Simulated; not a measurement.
Input and command of a plane-wave DFT calculation:

```yaml
crystal:
  lattice:
    - [3.9735133347, 0.0, 0.0]
    - [0.0, 3.9735133347, 0.0]
    - [0.0, 0.0, 8.4689700801]
  atoms:
    - { symbol: K, position: [0.5, 0.0, 0.1478] }
    - { symbol: K, position: [0.0, 0.5, 0.8522] }
    - { symbol: C, position: [0.5, 0.5, 0.5], spin: 1.0 }
    - { symbol: C, position: [0.0, 0.0, 0.5], spin: 1.0 }
    - { symbol: "N", position: [0.5, 0.0, 0.661], spin: 1.0 }
    - { symbol: "N", position: [0.0, 0.5, 0.339], spin: 1.0 }
    - { symbol: O, position: [0.5, 0.5, 0.0], spin: 1.0 }
    - { symbol: O, position: [0.0, 0.0, 0.0], spin: 1.0 }
basis:
  ecutwfc: 420
kpoints:
  mp_grid: { grid: [4, 4, 2] }
hamiltonian:
  xc: pbe
scf:
  occupations: { method: gaussian, width: 0.1 }
  lower_state_search: "off"
output:
  forces: true
  stress: true
  eigenvalues: true
  populations: true
magnetization:
  spin_polarized: true
```

```bash
dft run input.yaml --threads 1 --pin off --max-ram 2560MiB --backend cpu --events-out ev --progress --plain --runs-dir out
```

Processor: Arm Neoverse V1, 1 thread, on a host shared with other jobs.

How long does it run, and how much memory does it take?

About 27 s on 1 thread of Arm Neoverse V1, with other jobs on the host, peak memory 0.41 GiB. It solves 35 bands at 12 k points (the mesh reduced by symmetry) with about 2629 plane waves, in 46 SCF iterations.
